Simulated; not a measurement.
SrIr2: energy above given cell and pressure as volume ratio varies

Plane-wave density functional theory, PAW datasets, Gaussian smearing 0.05 eV: equation of state, the given cell scaled in volume with shape and atoms relaxed at each volume. The results are calculated, by an electronic-structure code.

The cell before it is scaled or strained (space group Fd-3m, No. 227):
```
cell vectors (Å)
   0.0000     3.8468     3.8468
   3.8468     0.0000     3.8468
   3.8468     3.8468     0.0000
atoms (fractions of the cell vectors)
Sr  0.75000  0.75000  0.75000
Sr  0.50000  0.50000  0.50000
Ir  0.12500  0.12500  0.12500
Ir  0.62500  0.12500  0.12500
Ir  0.12500  0.62500  0.12500
Ir  0.12500  0.12500  0.62500
```

Settings of every row: paw set soft_2; functional r2SCAN; spin treatment none; moment partition spheres; spin axis none; wave cutoff 500 eV; k mesh 6x6x6; symmetry use detected.

Atom hubbard u: 0 on all atoms.

Limits: no spin-orbit coupling, which can matter with elements this heavy.

| row | volume ratio | V (Å³/atom) | energy above given cell (meV per atom) | pressure (GPa) |
| --- | --- | --- | --- | --- |
| 1 | 0.96 | 18.216 | 17.11 | 7.396 |
| 2 | 0.98 | 18.595 | ? | ? |
| 3 | 1 | 18.975 | 0 | 0.116 |
| 4 | 1.02 | 19.354 | 3.44 | -2.941 |
| 5 | 1.04 | 19.734 | 13.71 | -5.665 |
| 6 | 1.07 | 20.303 | 40.33 | -9.199 |

Question: what energy above given cell and pressure should row 2 give?

Worked fit of energy above given cell. Take u = (V_r/V)^(2/3) − 1 with V_r = 19.354 Å³ an atom, which is twice the finite (Eulerian) strain; such expansions in the strain, on which the Birch-Murnaghan equation of state is built, carry the rest volume and the bulk modulus. The shown rows have u = 0.04123, 0.01327, 0, -0.01288, -0.03141. Least squares give energy above given cell = 3.412 − 524.62 × u + 20765.4 × u² meV per atom; a straight line predicts inner rows, each left out in turn, worse (root mean square 13 against 0.14 meV per atom). The rows lie off it by 0.03, -0.11, 0.03, 0.10, -0.05 (root mean square 0.073 meV per atom). Its lowest point lies at u = 0.0126, or V = 18.99 Å³ an atom, and the curvature there gives the bulk modulus with shape and atoms relaxed, B = (4/9)(1 + u)² E″(u)/V = 160 GPa. The withheld row has u = 0.02703, so the fit gives 3.412 − 524.62 × (0.02703) + 20765.4 × (0.02703)² = 4.40 meV per atom.

The calculation gave 4.25 meV per atom. The fit lies 0.15 meV per atom (3.5 % of the value, 0.37 % of the column's range) above it; its largest miss of a shown row is 0.11 meV per atom.

Worked fit of pressure. Take u = (V_r/V)^(2/3) − 1 with V_r = 19.354 Å³ an atom, which is twice the finite (Eulerian) strain; such expansions in the strain, on which the Birch-Murnaghan equation of state is built, carry the rest volume and the bulk modulus. The shown rows have u = 0.04123, 0.01327, 0, -0.01288, -0.03141. Least squares give pressure = −2.9402 + 221.409 × u + 709.15 × u² GPa; a straight line predicts inner rows, each left out in turn, worse (root mean square 0.45 against 0.01 GPa). The rows lie off it by 0.002, -0.007, -0.001, 0.009, -0.004 (root mean square 0.0055 GPa). The pressure vanishes at u = 0.0128, or V = 18.99 Å³ an atom, and there the bulk modulus with shape and atoms relaxed is B = −V dP/dV = (2/3)(1 + u) dP/du = 162 GPa. The withheld row has u = 0.02703, so the fit gives −2.9402 + 221.409 × (0.02703) + 709.15 × (0.02703)² = 3.563 GPa.

The calculation gave 3.547 GPa. The fit lies 0.016 GPa (0.096 % of the column's range) above it; its largest miss of a shown row is 0.009 GPa.

Time and hardware: 6 of the runs behind this (r2SCAN single point; inputs of 6 atoms) took 2.1 to 19 s of wall time each (median 2.4 s), on 4 threads of Intel Xeon Platinum 8488C (Sapphire Rapids). Launch command: `dft run input.yaml --threads 4 --pin off --max-ram 7168MiB --backend cpu --events-out ev --progress --plain --runs-dir out`. The hosts were shared with other jobs. The program was a development build.
